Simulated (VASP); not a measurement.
Set up this calculation in VASP 6.6.1, as the native input.

- Task: relaxation of cell and atoms
- Functional: PBE
- Potentials or basis: VASP PAW PBE potentials, release 64 (Si, Ge_d)
- Cutoff: 400 eV
- k mesh: 6 × 6 × 6
- Occupations: gaussian, width 0.01 eV
- Spin: no spin polarisation
- Further INCAR settings: ALGO = Normal; EDIFF = 1e-06; IBRION = 2; EDIFFG = -0.01; NSW = 60; ISIF = 3

The structure of SiGe lies in POSCAR:

```
SiGe
1.0
    0.0000000000      5.5650000000      5.5650000000
    5.5650000000      0.0000000000      5.5650000000
    5.5650000000      5.5650000000      0.0000000000
Si Ge
8 8
Direct
    0.0000000000      0.0000000000      0.0000000000
    0.0000000000      0.5000000000      0.5000000000
    0.1250000000      0.6250000000      0.1250000000
    0.1250000000      0.6250000000      0.6250000000
    0.5000000000      0.0000000000      0.0000000000
    0.5000000000      0.5000000000      0.5000000000
    0.6250000000      0.1250000000      0.1250000000
    0.6250000000      0.1250000000      0.6250000000
    0.0000000000      0.0000000000      0.5000000000
    0.0000000000      0.5000000000      0.0000000000
    0.1250000000      0.1250000000      0.1250000000
    0.1250000000      0.1250000000      0.6250000000
    0.5000000000      0.0000000000      0.5000000000
    0.5000000000      0.5000000000      0.0000000000
    0.6250000000      0.6250000000      0.1250000000
    0.6250000000      0.6250000000      0.6250000000
```

The cell comes from a database or a generator and needn't be the stable form of this composition.

These files were run (other wordings do the same):

INCAR

```
SYSTEM = SiGe
  ALGO = Normal
  EDIFF = 1E-6
  EDIFFG = -0.01
  ENCUT = 400
  GGA = PE
  IBRION = 2
  ISIF = 3
  ISMEAR = 0
  LASPH = .TRUE.
  LCHARG = .FALSE.
  LREAL = .FALSE.
  LWAVE = .FALSE.
  NELM = 100
  NSW = 60
  PREC = Accurate
  SIGMA = 0.01
```

KPOINTS

```
k-points
0
G
  6 6 6
  0 0 0
```

Potentials or basis: VASP PAW PBE potentials, release 64 (Si, Ge_d).

Run with:

```console
$ cat potpaw_PBE.64/Si/POTCAR potpaw_PBE.64/Ge_d/POTCAR > POTCAR
$ mpirun -np 1 vasp_std > vasp.out
```

It gave:

The relaxed volume is 21.90 Å³/atom, the relaxed cell is a = 7.913 Å, b = 7.913 Å, c = 7.913 Å, α = 60.00°, β = 60.00°, γ = 60.00° and the space group after relaxing (to 0.05 Å) is P4_322 (No. 95). The energy gained by relaxing is 10.7 meV/atom, the ionic steps are 5 and the pressure after relaxing is 0.0 GPa. The largest force after relaxing is 0.004 eV/Å. The band gap on the k mesh is 0.43 eV.

Wall time 70 min on 1 thread of Intel(R) Xeon(R) Platinum 8375C CPU @ 2.90GHz (Ice Lake), with other jobs on the host, peak memory 0.68 GiB.
